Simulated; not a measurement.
Ribbons are cut from the relaxed SiGe monolayer (P3m1, bond 2.32 Å, gap on the mesh 0.02 eV); N counts dimer lines (armchair) or zigzag chains, and the edge energy is per length, the mean of both edges over the sheet.

These are results of an electronic-structure code, DFT PBEsol, scalar-relativistic, plane waves, PAW, not measurements.

Cutoff 420 eV, Gaussian smearing of 0.05 eV, energies at zero smearing, symmetry of each start kept, collinear spin where a moment is listed.

| start | atoms | k mesh | edge energy (eV/Å) | period (Å) | gap on the mesh (eV) | size of the moment (μB per cell) |
| --- | --- | --- | --- | --- | --- | --- |
| zigzag, N = 3* | 6 | 1×1×23 | 0.205 | 3.149 | 0 | - |
| zigzag, N = 3, edge spins started parallel | 6 | 1×1×23 | 0.311 | 3.875 | 0.25 | 0.00 |

A dash: not computed, or not clear enough to read.

* ends far from its start.

The gap is read on a mesh, which can miss the band edges, so it can be too wide.

Edges run without spin may have a lower magnetic state.

Cost: 2 runs of about 36 core-minutes in all, on Intel Xeon Platinum 8259CL (Skylake/Cascade Lake) (shared hosts).